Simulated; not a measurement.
These are results of an electronic-structure code, DFT PBE, scalar-relativistic, plane waves, PAW, not measurements. All cells share a 420 eV cutoff and Γ-centred k meshes spaced at most about 0.3 Å⁻¹ (about 0.25 or finer for metals, 2π included). Collinear spin in cells that started with moments and kept them past the coarse steps, no spin elsewhere.

All energies are static (0 K, no zero-point motion). All come from trial cells, and lower structures may exist.

**Question.** Order these relaxed structures of Al₄FeCo₃ by energy, lowest first, with the energy over the lowest of them.
A.

```cif
data_structure
_symmetry_space_group_name_H-M 'Im-3m'
_symmetry_Int_Tables_number 229
_cell_length_a 5.7084
_cell_length_b 5.7084
_cell_length_c 5.7084
_cell_angle_alpha 90.000
_cell_angle_beta 90.000
_cell_angle_gamma 90.000
_cell_volume 186.01
loop_
_atom_site_label
_atom_site_type_symbol
_atom_site_symmetry_multiplicity
_atom_site_Wyckoff_symbol
_atom_site_fract_x
_atom_site_fract_y
_atom_site_fract_z
_atom_site_occupancy
Al1 Al 8 c 0.25000 0.75000 0.25000 1
Fe1 Fe 2 a 0.00000 0.00000 0.00000 1
Co1 Co 6 b 0.00000 0.50000 0.00000 1
```

B.

```cif
data_structure
_symmetry_space_group_name_H-M 'P4/mmm'
_symmetry_Int_Tables_number 123
_cell_length_a 2.8545
_cell_length_b 2.8545
_cell_length_c 11.4375
_cell_angle_alpha 90.000
_cell_angle_beta 90.000
_cell_angle_gamma 90.000
_cell_volume 93.20
loop_
_atom_site_label
_atom_site_type_symbol
_atom_site_symmetry_multiplicity
_atom_site_Wyckoff_symbol
_atom_site_fract_x
_atom_site_fract_y
_atom_site_fract_z
_atom_site_occupancy
Al1 Al 2 g 0.00000 0.00000 0.87463 1
Al2 Al 2 g 0.00000 0.00000 0.37641 1
Fe1 Fe 1 d 0.50000 0.50000 0.50000 1
Co1 Co 1 c 0.50000 0.50000 0.00000 1
Co2 Co 2 h 0.50000 0.50000 0.24836 1
```

**Answer.** A (0 meV/atom), B (13 meV/atom). Forms: A Im-3m, no spin; B P4/mmm, moments up to 0.4 μB. Counting all near atoms (those within 1.25 times the shortest distance at each site; a plus sign parts nearer from farther groups): A has Al 8+6, Fe 8+6, Co 8+6; B has Al 8+6, Fe 8+6, Co 8+6.

For metals, differences of a few meV/atom aren't resolved. Another magnetic order may lie lower. Trial moments died out on the coarse mesh in Im-3m; another magnetic start might hold. With atoms moved at random, Im-3m came back. Other cells relaxed within their symmetry can be saddle points. Some structure types and database cells were kept out of the candidates from the start, so a known form may be missing.

Wall time of the runs with 8 atoms in the input, where recorded: PBE single point, 20 s; PBE cell relaxation (2 runs), 64 s to 9.3 min each. They ran on one thread of Intel Xeon Platinum 8259CL (Skylake/Cascade Lake). Launch command: `dft run input.yaml --threads 1 --pin off --max-ram 2560MiB --backend cpu --events-out ev --progress --plain --runs-dir out`. The times give a sense of scale, and aren't a controlled comparison. The hosts were shared, and the program was a development build.
